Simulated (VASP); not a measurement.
# ZrH6: single point with PBE

Crystal: ZrH6.

```
Zr H
1.0
     3.36890    0.00000    0.00000
     0.00000    3.36890    0.00000
     0.00000    0.00000    3.36890
Zr H
1 6
Direct
  0.50000 0.50000 0.50000
  0.00000 0.00000 0.34881
  0.00000 0.00000 0.65119
  0.34881 0.00000 0.00000
  0.65119 0.00000 0.00000
  0.00000 0.34881 0.00000
  0.00000 0.65119 0.00000
```

The cell was built by a generator and needn't be a form met in nature.

The cell isn't the ideal one: species swapped into the SmB6 type (Pm-3m, No. 221).

```json
{"Program": "VASP 6.6.1", "Task": "single point", "Functional": "PBE", "Potentials or basis": "VASP PAW PBE potentials, release 64 (Zr_sv, H)", "Cutoff": "520 eV", "k mesh": "12 × 12 × 12", "Occupations": "gaussian, width 0.1 eV", "Spin": "no spin polarisation", "Dipole correction": "no", "Further INCAR settings": "ALGO = Normal; EDIFF = 1e-06; NBANDS = 18"}
```

The pressure is -0.3 GPa and the largest force is 0.004 eV/Å. The band gap on the k mesh is none (metal or under the smearing width).

Forces in eV/Å, atoms in the order of the input:
```
Zr   0.000  0.000  0.000
H    0.000  0.000  0.004
H    0.000  0.000 -0.004
H    0.004  0.000  0.000
H   -0.004  0.000  0.000
H    0.000  0.004  0.000
H    0.000 -0.004  0.000
```

Levels at points of the mesh, in eV from the Fermi level:
| k point | band 7 | band 8 | band 9 | band 10 | band 11 | band 12 |
| --- | --- | --- | --- | --- | --- | --- |
| (0.00, 0.00, 0.00) | -6.38 | 0.98 | 0.98 | 0.98 | 1.83 | 1.83 |
| (0.50, 0.00, 0.00) | -4.80 | -1.86 | -1.38 | -1.38 | 2.47 | 3.15 |
| (0.50, 0.50, 0.00) | -8.34 | -2.57 | 0.27 | 0.27 | 0.94 | 2.73 |
| (0.50, 0.50, 0.50) | -9.19 | -6.20 | 2.69 | 2.69 | 2.69 | 3.78 |

Wall time 37 s on 1 thread of Intel(R) Xeon(R) Platinum 8559C (Emerald Rapids) (shared host), peak memory 0.18 GiB.
